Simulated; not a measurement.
Theory: DFT PBE, scalar-relativistic, plane waves, PAW. Settings: cutoff 420 eV, Γ-centred meshes spaced at most about 0.3 Å⁻¹, and about 0.25 Å⁻¹ or finer for metals (2π included), Gaussian smearing. No spin polarisation.

Temperature and zero-point effects are left out.

Question: Order these relaxed structures of Ge2Cl by energy, lowest first, with the energy over the lowest of them.
A.

```
Ge Cl
1.0
     4.15237    0.00000    0.00000
     0.00000   13.57321    0.00000
     0.00000    0.00000    6.13490
Ge Cl
8 4
Cartesian
  2.0762 10.7083 2.2358
  2.0762 2.8649 3.8991
  2.0762 0.9741 2.2613
  2.0762 12.5992 3.8736
  0.0000 2.8649 5.3032
  0.0000 10.7083 0.8317
  0.0000 12.5992 5.3287
  0.0000 0.9741 0.8062
  2.0762 8.7425 3.1574
  2.0762 4.8307 2.9775
  0.0000 4.8307 0.0899
  0.0000 8.7425 6.0450
```

B.

```
Ge Cl
1.0
     2.06326    1.19122   11.80609
    -2.06326    1.19122   11.80609
     0.00000   -2.38245   11.80609
Ge Cl
4 2
Direct
  0.27622 0.27622 0.27622
  0.72378 0.72378 0.72378
  0.03517 0.03517 0.03517
  0.96483 0.96483 0.96483
  0.21469 0.21469 0.21469
  0.78531 0.78531 0.78531
```

Answer: B (0 meV/atom), A (21 meV/atom). Forms: B R-3m; A Pmna. Counting Cl atoms around Ge (those within 1.25 times the shortest such distance or 1.15 times the sum of covalent radii; a plus sign parts nearer from farther groups; the shortest distance is added where it is long for a bond; a slash parts the counts of unlike sites): B has Ge 1/3 from 3.8 Å; A has Ge 1/1+2 from 3.9 Å. B and A both hold Ge–Ge nets. Both come from invented guesses.

For metals, differences of a few meV/atom aren't resolved. Weakly bound directions are ill-defined at this level, which has no dispersion term (R-3m, Pmna), and this can change margins and order among such cells. Cells relaxed within their symmetry can be saddle points. Some structure types and database cells were kept out of the candidates from the start, so a known form may be missing.
